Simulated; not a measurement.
# Al/MgO/Ti: conductance against the thickness of the layer, part 4 of 7

Aim: the conductance of Al/MgO/Ti junctions as the barrier thickens. The lower electrode is Al fcc(111), the upper one Ti hcp(0001); the barrier is MgO rock salt(111) (Mg and O faces). In the first transport cell, after relaxation, the nearest pair of electrode and barrier is Al–Mg at 2.94 Å, at a slant, at the lower face and Ti–O at 2.19 Å, at a slant, at the upper one. All share a net of side 2.857 Å, which strains the lower electrode by +0.0 %, the upper one by -2.5 % and the barrier by -4.9 %, against typed lattice constants near PBE's. The first steps treat the bulk electrodes alone.

PBE DFT, plane waves, PAW files (the session's first sound run).

So far, transmission at the Fermi level (a spin, zone mean): step 5 (T(E) of the junction) 7.7e-4. Also channels of the lower lead: step 5 1.37.

### 6. Conductance, atomic planes in the barrier 4, gap between the electrodes 7.62 Å

Level of this step: PBE DFT, plane waves, PAW files; ballistic transmission by layer matching between semi-infinite leads.

System of this step: Al/MgO/Ti. The cell holds 23 atoms: 8 Al, 2 Mg, 2 O and 11 Ti. Its edges and angles: a = 2.857 Å, b = 2.857 Å, c = 61.710 Å, α = 90.0°, β = 90.0°, γ = 120.0°. Regions: left electrode, 8 atoms (8 Al); barrier, 4 atoms (2 Mg and 2 O); right electrode, 11 atoms (11 Ti). Vacuum lies along c.

The conductance needs T(E) within ten thermal energies of the Fermi level, on steps under 1.5 kT, and a finer mesh (36×36), since the current can rest on few wavevectors.

The input, input.yaml:

```yaml
crystal:
  lattice:
    - [2.857, 0.0, 0.0]
    - [-1.4285, 2.4742345786, 0.0]
    - [0.0, 0.0, 61.709577174]
  atoms:
    - { symbol: Al, position: [0.66666667, 0.33333333, 0.1134345805] }
    - { symbol: Al, position: [0.0, 0.0, 0.1511511151] }
    - { symbol: Al, position: [0.33333333, 0.66666667, 0.1888676498] }
    - { symbol: Al, position: [0.66666667, 0.33333333, 0.2265841844] }
    - { symbol: Al, position: [0.0, 0.0, 0.2643007191] }
    - { symbol: Al, position: [0.33333333, 0.66666667, 0.3020172537] }
    - { symbol: Al, position: [0.66666667, 0.33333333, 0.3397337884] }
    - { symbol: Al, position: [0.0, 0.0, 0.3776072287] }
    - { symbol: Mg, position: [0.33333333, 0.66666667, 0.4171205554] }
    - { symbol: O, position: [0.66666667, 0.33333333, 0.4378690293] }
    - { symbol: Mg, position: [0.0, 0.0, 0.4580002426] }
    - { symbol: O, position: [0.33333333, 0.66666667, 0.4779191] }
    - { symbol: Ti, position: [0.66666667, 0.33333333, 0.5011580652] }
    - { symbol: Ti, position: [0.33333333, 0.66666667, 0.5389165245] }
    - { symbol: Ti, position: [0.66666667, 0.33333333, 0.5775441795] }
    - { symbol: Ti, position: [0.33333333, 0.66666667, 0.6161718345] }
    - { symbol: Ti, position: [0.66666667, 0.33333333, 0.6547994895] }
    - { symbol: Ti, position: [0.33333333, 0.66666667, 0.6934271445] }
    - { symbol: Ti, position: [0.66666667, 0.33333333, 0.7320547995] }
    - { symbol: Ti, position: [0.33333333, 0.66666667, 0.7706824545] }
    - { symbol: Ti, position: [0.66666667, 0.33333333, 0.8093101095] }
    - { symbol: Ti, position: [0.33333333, 0.66666667, 0.8479377645] }
    - { symbol: Ti, position: [0.66666667, 0.33333333, 0.8865654195] }
kpoints:
  mp_grid: { grid: [12, 12, 1] }
scf:
  occupations: { method: fermi_dirac, width: 0.1 }
  max_iter: 150
hamiltonian:
  xc: pbe
output:
  transmission:
    kmesh: [36, 36]
    e_range: [-0.26, 0.27]
    de: 0.0375
    leads: [[3, 4], [17, 19]]
```

On the command line:

```console
$ dft run input.yaml --threads 4 --pin off --max-ram 12288MiB --backend cpu --events-out ev --progress --plain --runs-dir out
```

Numbers of over 12 decimals in the logs are rounded to 6 here.

The log of the run:

```text
[...]
Crystal: 23 atoms, lattice volume = 436.218 Å³
Basis set: ecut = 420 eV, 8583 PW (Γ)
Bands: 117, of which v1, the nominal top of the filled ones, is band 94 counted from 1 (93 counted from 0)
Symmetry: 6 space group operations
[...]
k-points: 19 of 144 (time reversal used)
[...]
SCF iter   1: F=—  HF=-36782.641334 eV  |F-HF|=—  |Δ(HF+E_count)|=         —  Δρ=7.80e-3  dr2=2.79e1  ethr=1.77e-3  ⟨swp⟩=11.1  Hψ=10385  notcnv=0  defer=1
[...]
SCF iter  10: F=-36782.549762 eV  HF=-36782.549762 eV  |F-HF|=1.06e-9  |Δ(HF+E_count)|=   2.81e-8  Δρ=8.58e-7  dr2=6.98e-9  ethr=5.32e-11  ⟨swp⟩=2.2  Hψ=4044  notcnv=0
SCF 1 converged in 10 iterations: F = -36782.549762 eV  dr2 = 6.98e-9
[...]
transmission: 525 of 5207 steps passed
transmission: 1042 of 5207 steps passed
[...]
transmission: 5207 of 5207 steps passed
SCF converged after 10 iterations
Free energy (F): -36782.549762 eV
[...]
Internal energy: -36781.956847 eV  (E = F + TS)
E sigma→0 (E₀):  -36782.253305 eV
Entropy (-TS):   -0.592915 eV (-25.779 meV/atom)
Fermi energy:    8.541308 eV
[...]
--- Band table (eV; the first three rows and the last of 19) ---
  k-point 0: bands = [... 90 lower, 8.9026, 8.9530, 9.0753, 9.1445, 9.3541, 9.3541, 9.3555, 9.3555, ... 19 higher]
  k-point 1: bands = [... 90 lower, 8.9275, 8.9744, 8.9862, 8.9967, 9.2005, 9.2110, 9.2791, 9.2919, ... 19 higher]
  k-point 2: bands = [... 90 lower, 8.6397, 8.7045, 8.7585, 8.8595, 8.8983, 9.0317, 9.1150, 9.2196, ... 19 higher]
  k-point 18: bands = [... 90 lower, 7.4365, 7.4418, 7.4775, 7.4811, 7.9077, 7.9536, 7.9762, 8.1532, ... 19 higher]
--- Transmission ---
  basis      : 61 plane waves across, 41 finite elements along
  points     : 127, standing for a mesh of 36 x 36
  filling    : by the input's occupations and mesh, since the crystals that have channels conduct as metals do. If one of these is a semiconductor, that mesh has misplaced its level
[...]
filled         : 17.9 meV under the level at which it is neutral
    channels       : 1.324846e0 a spin
    conductance    : 1.4560e15 S/m² at 300 K; may be off by some 0.0 % by where its bands' edges are placed, 3.0 % from the k-mesh, 0.5 % from the distance to neutral
    slowest decay  : 0.0222 /Å at (0.3056, 0.2778)
[...]
filled         : 37.6 meV under the level at which it is neutral
    channels       : 6.064815e-1 a spin
[...]
slowest decay  : 0.0219 /Å at (0.3889, 0.1667)
  junction   : crystal 0 to crystal 1, 15.84 to 39.91 Å
    transmission   : 7.685640e-3 a spin
    conductance    : 8.3941e12 S/m² at 300 K (8.8846e12 on every other point, 8.3333e12 on every other energy)
    error estimate : 0.7 % from the energy spacing and 0.1 % from band edges of the leads and from resonances (wavevectors taken as independent; lower de), 12.2 % from the k-mesh, 15.0 % from the steps of its leads' Hamiltonians or their offsets (lay more layers), 1.5 % from the distance to neutral
    resistance     : 1.1805e-1 Ω µm² beyond half of each lead's own
```

It took 2.1 min on 4 threads of Arm Neoverse V2, shared host; peak memory 1.7 GiB; 7.1 min of CPU time.

Numbers from this step:

```
free energy                                         : -36782.5498 eV
Fermi energy                                        : 8.541 eV
transmission at the Fermi level (a spin, zone mean) : 0.007686
channels of the lower lead                          : 1.325
channels of the upper lead                          : 0.6065
ballistic conductance of the lower lead             : 1.46e15 S/m²
ballistic conductance of the upper lead             : 6.77e14 S/m²
junction conductance                                : 8.39e12 S/m²
error estimates by source, in the log's order       : 0.7, 0.1, 12.2, 15, 1.5 %
resistance-area product beyond the leads            : 0.1181 Ω um²
```

One spin. Transmission, zone mean against energy, zero at the Fermi level:

```
energy (eV)  transmission, zone mean
     -0.260                  0.00749
     -0.223                  0.00804
     -0.185                   0.0110
     -0.147                  0.00715
     -0.110                  0.00904
     -0.072                  0.00854
     -0.035                  0.00724
      0.003                  0.00769
      0.040                  0.00802
      0.077                  0.00763
      0.115                  0.00717
      0.152                  0.00855
      0.190                  0.00878
      0.228                  0.00826
      0.265                  0.00980
```

One spin. Open channels, zone mean against energy, zero at the Fermi level:

```
energy (eV)  lower lead  upper lead
     -0.260        1.28       0.481
     -0.223        1.27       0.537
     -0.185        1.30       0.590
     -0.147        1.28       0.583
     -0.110        1.29       0.597
     -0.072        1.31       0.616
     -0.035        1.32       0.560
      0.003        1.32       0.606
      0.040        1.34       0.639
      0.077        1.35       0.736
      0.115        1.35       0.815
      0.152        1.36       0.963
      0.190        1.39        1.08
      0.228        1.40        1.15
      0.265        1.43        1.31
```

Transmission over k1 and k2. At 0.0025 eV from the Fermi level.

Ten even steps from '_' (0.0000) to '@' (0.0814), each cell a mean:
```
________________________________________________________________________
________________________________________________________________________
________________________________________________________________________
________________________________________________________________________
________________________________________________________________________
______________________++==========++____________________________________
____________________%%@@##**....**##++@@::______________________________
____________________@@%%..::::----::..==%%++____________________________
____________________@@__::--====++++==--::..++==________________________
____________________@@##..--==++******++==--..**##::____________________
____________________==@@__::==++********++++--::==@@____________________
______________________**@@--::==++********++==--..@@@@__________________
________________________::##::::--==++++++++==--::..@@__________________
____________________________==++++::----====--::..==@@__________________
________________________________**@@--====....----@@@@__________________
__________________________________::::@@##++++%%%%%%::__________________
________________________________________________________________________
________________________________________________________________________
________________________________________________________________________
________________________________________________________________________
________________________________________________________________________
________________________________________________________________________
```
Columns: k1 (b1) from -0.5 to 0.472; rows upwards: k2 (b2) from -0.5 to 0.472.

G = 8.4e12 S/m² (1/G = 0.119 Ω µm²). The largest error estimate is 15 %, from the leads' potential steps. In the worse lead the potential repeats within 12 meV, which the program lets pass, though it still puts 15 % of error on the junction's conductance through them. By hand, Landauer's formula with T at one energy: G = (e²/h) ΣT / A = 3.874e-5 S × 0.0154 / 7.069 Å² = 8.4e12 S/m², with T summed over both spins. The printed value averages T over the Fermi window and is 1.00 times this.

### 7. Conductance on a fine mesh, 25 atoms

System of this step: Al/MgO/Ti. The cell holds 25 atoms: 8 Al, 3 Mg, 3 O and 11 Ti. Its edges and angles: a = 2.857 Å, b = 2.857 Å, c = 64.208 Å, α = 90.0°, β = 90.0°, γ = 120.0°. Regions: left electrode, 8 atoms (8 Al); barrier, 6 atoms (3 Mg and 3 O); right electrode, 11 atoms (11 Ti). Vacuum lies along c.

Barrier layers are added or taken out in the middle, and the relaxed faces stay.

The input, input.yaml:

```yaml
crystal:
  lattice:
    - [2.857, 0.0, 0.0]
    - [-1.4285, 2.4742345786, 0.0]
    - [0.0, 0.0, 64.2081363408]
  atoms:
    - { symbol: Al, position: [0.66666667, 0.33333333, 0.1090204513] }
    - { symbol: Al, position: [0.0, 0.0, 0.145269306] }
    - { symbol: Al, position: [0.33333333, 0.66666667, 0.1815181607] }
    - { symbol: Al, position: [0.66666667, 0.33333333, 0.2177670154] }
    - { symbol: Al, position: [0.0, 0.0, 0.2540158701] }
    - { symbol: Al, position: [0.33333333, 0.66666667, 0.2902647248] }
    - { symbol: Al, position: [0.66666667, 0.33333333, 0.3265135795] }
    - { symbol: Al, position: [0.0, 0.0, 0.3629132342] }
    - { symbol: Mg, position: [0.33333333, 0.66666667, 0.4008889616] }
    - { symbol: O, position: [0.66666667, 0.33333333, 0.4208300411] }
    - { symbol: Mg, position: [0.0, 0.0, 0.4401778797] }
    - { symbol: O, position: [0.33333333, 0.66666667, 0.4596723542] }
    - { symbol: Mg, position: [0.66666667, 0.33333333, 0.4790913152] }
    - { symbol: O, position: [0.0, 0.0, 0.4982350614] }
    - { symbol: Ti, position: [0.33333333, 0.66666667, 0.5205697186] }
    - { symbol: Ti, position: [0.0, 0.0, 0.5568588665] }
    - { symbol: Ti, position: [0.33333333, 0.66666667, 0.5939833868] }
    - { symbol: Ti, position: [0.0, 0.0, 0.631107907] }
    - { symbol: Ti, position: [0.33333333, 0.66666667, 0.6682324273] }
    - { symbol: Ti, position: [0.0, 0.0, 0.7053569475] }
    - { symbol: Ti, position: [0.33333333, 0.66666667, 0.7424814677] }
    - { symbol: Ti, position: [0.0, 0.0, 0.779605988] }
    - { symbol: Ti, position: [0.33333333, 0.66666667, 0.8167305082] }
    - { symbol: Ti, position: [0.0, 0.0, 0.8538550285] }
    - { symbol: Ti, position: [0.33333333, 0.66666667, 0.8909795487] }
kpoints:
  mp_grid: { grid: [12, 12, 1] }
scf:
  occupations: { method: fermi_dirac, width: 0.1 }
  max_iter: 150
hamiltonian:
  xc: pbe
output:
  transmission:
    kmesh: [36, 36]
    e_range: [-0.26, 0.27]
    de: 0.0375
    leads: [[3, 4], [19, 21]]
```

The log of the run:

```text
[...]
Crystal: 25 atoms, lattice volume = 453.880 Å³
Basis set: ecut = 420 eV, 8915 PW (Γ)
Bands: 127, of which v1, the nominal top of the filled ones, is band 102 counted from 1 (101 counted from 0)
Symmetry: 6 space group operations
[...]
k-points: 19 of 144 (time reversal used)
[...]
SCF iter   1: F=—  HF=-39276.708396 eV  |F-HF|=—  |Δ(HF+E_count)|=         —  Δρ=9.21e-3  dr2=5.58e1  ethr=1.77e-3  ⟨swp⟩=9.9  Hψ=11288  notcnv=0
[...]
SCF iter  10: F=-39276.558837 eV  HF=-39276.558837 eV  |F-HF|=9.53e-9  |Δ(HF+E_count)|=   1.45e-8  Δρ=1.26e-6  dr2=1.40e-8  ethr=4.90e-11  ⟨swp⟩=2.2  Hψ=4416  notcnv=0
SCF 1 converged in 10 iterations: F = -39276.558837 eV  dr2 = 1.40e-8
[...]
transmission: 573 of 5715 steps passed
transmission: 1150 of 5715 steps passed
[...]
transmission: 5715 of 5715 steps passed
SCF converged after 10 iterations
Free energy (F): -39276.558837 eV
[...]
Internal energy: -39275.965769 eV  (E = F + TS)
E sigma→0 (E₀):  -39276.262303 eV
Entropy (-TS):   -0.593067 eV (-23.723 meV/atom)
Fermi energy:    8.700252 eV
[...]
--- Band table (eV; the first three rows and the last of 19) ---
  k-point 0: bands = [... 98 lower, 9.0615, 9.1095, 9.2334, 9.3031, 9.5130, 9.5130, 9.5144, 9.5144, ... 21 higher]
  k-point 1: bands = [... 98 lower, 9.0870, 9.1227, 9.1451, 9.1556, 9.3589, 9.3699, 9.4371, 9.4504, ... 21 higher]
  k-point 2: bands = [... 98 lower, 8.7987, 8.8634, 8.9175, 9.0186, 9.0574, 9.1907, 9.2747, 9.3792, ... 21 higher]
  k-point 18: bands = [... 98 lower, 7.5956, 7.6006, 7.6365, 7.6400, 8.0667, 8.1126, 8.1355, 8.3124, ... 21 higher]
--- Transmission ---
  basis      : 61 plane waves across, 45 finite elements along
  points     : 127, standing for a mesh of 36 x 36
[...]
filled         : 17.9 meV under the level at which it is neutral
    channels       : 1.324846e0 a spin
[...]
slowest decay  : 0.0222 /Å at (0.3056, 0.2778)
[...]
filled         : 37.6 meV under the level at which it is neutral
    channels       : 6.064815e-1 a spin
[...]
slowest decay  : 0.0219 /Å at (0.3889, 0.1667)
  junction   : crystal 0 to crystal 1, 15.84 to 42.41 Å
    transmission   : 7.956693e-4 a spin
[...]
resistance     : 1.1627e0 Ω µm² beyond half of each lead's own
```

Wall time 2.2 min (4 threads); peak memory 1.9 GiB; 7.7 min of CPU time.

Numbers from this step:

| Property | Result |
| --- | --- |
| free energy | -39276.5588 eV |
| Fermi energy | 8.700 eV |
| transmission at the Fermi level (a spin, zone mean) | 7.96e-4 |
| junction conductance | 8.59e11 S/m² |
| error estimates by source, in the log's order | 0.5, 0.1, 8.9, 10, 3.8 % |
| resistance-area product beyond the leads | 1.163 Ω um² |

One spin. Transmission, zone mean against energy, zero at the Fermi level:

```
energy (eV)  transmission, zone mean
     -0.260                   4.7e-4
     -0.223                   5.3e-4
     -0.185                   6.4e-4
     -0.147                   6.2e-4
     -0.110                   7.5e-4
     -0.072                   7.6e-4
     -0.035                   7.2e-4
      0.003                   8.0e-4
      0.040                   8.5e-4
      0.077                   8.1e-4
      0.115                   7.8e-4
      0.152                   9.0e-4
      0.190                   9.1e-4
      0.228                   8.4e-4
      0.265                   9.8e-4
```

One spin. Table of open channels, zone mean by energy, zero at the Fermi level:

```
energy (eV)  lower lead  upper lead
     -0.260        1.28       0.481
     -0.223        1.27       0.537
     -0.185        1.30       0.590
     -0.147        1.28       0.583
     -0.110        1.29       0.597
     -0.072        1.31       0.616
     -0.035        1.32       0.560
      0.003        1.32       0.606
      0.040        1.34       0.639
      0.077        1.35       0.736
      0.115        1.35       0.815
      0.152        1.36       0.963
      0.190        1.39        1.08
      0.228        1.40        1.15
      0.265        1.44        1.31
```

Transmission over k1 and k2. At 0.0025 eV from the Fermi level.

Values in units of 1e-2, 12 rows by 16 columns, each cell a mean:
```
0.0 0.0 0.0 0.0 0.0 0.0 0.0 0.0 0.0 0.0 0.0 0.0 0.0 0.0 0.0 0.0
0.0 0.0 0.0 0.0 0.0 0.0 0.0 0.0 0.0 0.0 0.0 0.0 0.0 0.0 0.0 0.0
0.0 0.0 0.0 0.0 0.0 0.0 0.0 0.0 0.0 0.0 0.0 0.0 0.0 0.0 0.0 0.0
0.0 0.0 0.0 0.0 0.2 0.4 0.3 0.4 0.3 0.1 0.0 0.0 0.0 0.0 0.0 0.0
0.0 0.0 0.0 0.0 0.3 0.2 0.5 0.6 0.4 0.3 0.1 0.0 0.0 0.0 0.0 0.0
0.0 0.0 0.0 0.0 0.2 0.3 0.6 1.0 1.0 0.6 0.3 0.2 0.0 0.0 0.0 0.0
0.0 0.0 0.0 0.0 0.0 0.3 0.3 0.7 1.0 0.8 0.3 0.4 0.0 0.0 0.0 0.0
0.0 0.0 0.0 0.0 0.0 0.0 0.2 0.4 0.3 0.4 0.2 0.4 0.0 0.0 0.0 0.0
0.0 0.0 0.0 0.0 0.0 0.0 0.0 0.1 0.3 0.3 0.3 0.2 0.0 0.0 0.0 0.0
0.0 0.0 0.0 0.0 0.0 0.0 0.0 0.0 0.0 0.0 0.0 0.0 0.0 0.0 0.0 0.0
0.0 0.0 0.0 0.0 0.0 0.0 0.0 0.0 0.0 0.0 0.0 0.0 0.0 0.0 0.0 0.0
0.0 0.0 0.0 0.0 0.0 0.0 0.0 0.0 0.0 0.0 0.0 0.0 0.0 0.0 0.0 0.0
```
Columns: k1 (b1) from -0.5 to 0.472; rows upwards: k2 (b2) from -0.5 to 0.472.

G = 8.6e11 S/m² (1/G = 1.16 Ω µm²), 0.10 times the step before of this kind. The largest error estimate is 10 %, from the leads' potential steps. In the worse lead the potential repeats within 12 meV, which the program lets pass, though it still puts 10 % of error on the junction's conductance through them.

[end of part 4 of 7]

[Logs are printed without paths, hosts, clocks, repeated set-up lines and the standing remarks that a program may print on its own settings, such as how far it seeks lower states.]

[Hosts, paths, dates, database ids (printed as entryN), source tags and the programs' standing remarks are cut or masked in the printed files.]
